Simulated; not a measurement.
Computed with DFT PBE, scalar-relativistic, plane waves, PAW, and for the lanthanide a 4f-in-core norm-conserving potential. The screen uses 690 eV, coarse Γ-centred meshes (up to 0.6 Å⁻¹ on the start cell), Gaussian smearing of 0.2 eV, tolerances of 0.08 eV/Å and 0.8 GPa and 16 steps at most, with the symmetry of each start kept. No spin polarisation. Energies are free energies per atom, good to about 0.1 eV/atom between metallic cells, end volumes are rough, and groups of ends are read at 0.1 Å.

These relaxed cells of TbW both derive from the bcc lattice, more or less distorted, and differ in how Tb and W are arranged on its sites.

Cell 1.

```
Tb W
1.0
     3.50573    0.00000    0.00000
     0.00000    4.58604    0.00000
     0.00000    0.00000    5.28905
Tb W
2 2
Direct
  0.50000 0.00000 0.93114
  0.00000 0.50000 0.06886
  0.00000 0.00000 0.47462
  0.50000 0.50000 0.52538
```

Cell 2.

```
Tb W
1.0
     3.49821    0.00000    0.00000
     0.00000    3.49821    0.00000
     0.00000    0.00000    3.49821
Tb W
1 1
Cartesian
  1.7491 1.7491 1.7491
  0.0000 0.0000 0.0000
```

Task: Which ordering is lower in energy, and by how much?

Result: Cell 1 (Pmmn) is lower; cell 2 (Pm-3m) lies about 0.23 eV/atom higher. Cell 1, 21.3 Å³/atom: Tb is surrounded by 4 Tb at 2.98 Å, 4 W at 2.98–3.14 Å, 2 W at 3.37 Å, 2 Tb at 3.51 Å and 2 W at 3.89 Å; W has 4 W at 2.90 Å, 4 Tb at 2.98–3.14 Å, 2 Tb at 3.37 Å, 2 W at 3.51 Å and 2 Tb at 3.89 Å. Cell 2, 21.4 Å³/atom: around Tb lie 8 W at 3.03 Å and 6 Tb at 3.50 Å; W has 8 Tb at 3.03 Å and 6 W at 3.50 Å. Another cell of the search lies lower still, by about 0.29 eV/atom.

These runs have no spin–orbit coupling, which can matter for W. Cells relaxed within their symmetry can be saddle points. Other orderings may lie lower. Some candidate types were left out of the draw beforehand, so a known form may be missing.

The lanthanide is trivalent by construction, without f bands, f moments or other valences.

Run times: of two of the runs behind this (PBE cell relaxation; inputs of 2 to 4 atoms), the shorter took 9.6 s of wall time and the longer 52 s, on one thread of Intel Xeon 6975P-C (Granite Rapids). Launch command: `dft run input.yaml --threads 1 --pin off --max-ram 2816MiB --backend cpu --events-out ev --progress --plain --runs-dir out`. The hosts were shared with other jobs. The program was a development build.
